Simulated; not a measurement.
**Is this BeZn₅Te₆ structure stable?**

The cell was found from a structure generator's guess, not taken from experiment.

Computed with an electronic-structure code, DFT PBE, scalar-relativistic, plane waves, PAW. Settings of the last relaxation (12-atom cell): 420 eV, 6×6×2 k points, Gaussian smearing of 0.02 eV, no spin polarisation.

```cif
data_structure
_symmetry_space_group_name_H-M 'P 1'
_symmetry_Int_Tables_number 1
_cell_length_a 4.3034
_cell_length_b 4.3034
_cell_length_c 18.3426
_cell_angle_alpha 90.000
_cell_angle_beta 90.000
_cell_angle_gamma 90.000
_cell_volume 339.69
loop_
_atom_site_label
_atom_site_type_symbol
_atom_site_fract_x
_atom_site_fract_y
_atom_site_fract_z
_atom_site_occupancy
Be1 Be 0.00000 0.00000 0.00000 1
Zn1 Zn 0.50000 0.50000 0.15798 1
Zn2 Zn 0.00000 0.00000 0.32894 1
Zn3 Zn 0.50000 0.50000 0.50000 1
Zn4 Zn 0.00000 0.00000 0.67106 1
Zn5 Zn 0.50000 0.50000 0.84202 1
Te1 Te 0.50000 0.00000 0.07178 1
Te2 Te 0.00000 0.50000 0.24341 1
Te3 Te 0.50000 0.00000 0.41447 1
Te4 Te 0.00000 0.50000 0.58553 1
Te5 Te 0.50000 0.00000 0.75659 1
Te6 Te 0.00000 0.50000 0.92822 1
```

Formation energies are uncorrected and refer to the elements' standard structures at the same level.

Task: These tests were run: energy against the elements; phonons on a 2×2×1 q mesh; elastic tensor. What do they show?

Result:

| test | result |
| --- | --- |
| energy against the elements | −0.436 eV/atom |
| phonons on a 2×2×1 q mesh | no imaginary mode on the mesh, but the interpolation dips to 12i cm⁻¹ between its points |
| elastic tensor | least eigenvalue 17 GPa |

It fails none of these tests outright. Whether a mixture of other phases lies lower isn't tested here. Undecided within the accuracy: phonons on a 2×2×1 q mesh.

Spin–orbit coupling, which can matter for Te, is left out. The reference form of Te is held partly by dispersion forces, which this level lacks. The run for the phonons used a 6×6×2 k mesh. The run for the elastic tensor used a 6×6×2 k mesh.

Wall time of the runs, where recorded: PBE single point (12 atoms), 1.3 s; PBE cell relaxation (12 atoms), 12 s; PBE elastic-constant run (12 atoms), 9.2 min; PBE phonon run, 36 min. They ran on 4 threads of AMD EPYC 9R45 (Zen 5). Launch command: `dft run input.yaml --threads 4 --pin off --max-ram 8192MiB --backend cpu --events-out ev --progress --plain --runs-dir out`. This isn't a like-for-like benchmark. The hosts were shared, so the times are rough. The program was a development build.
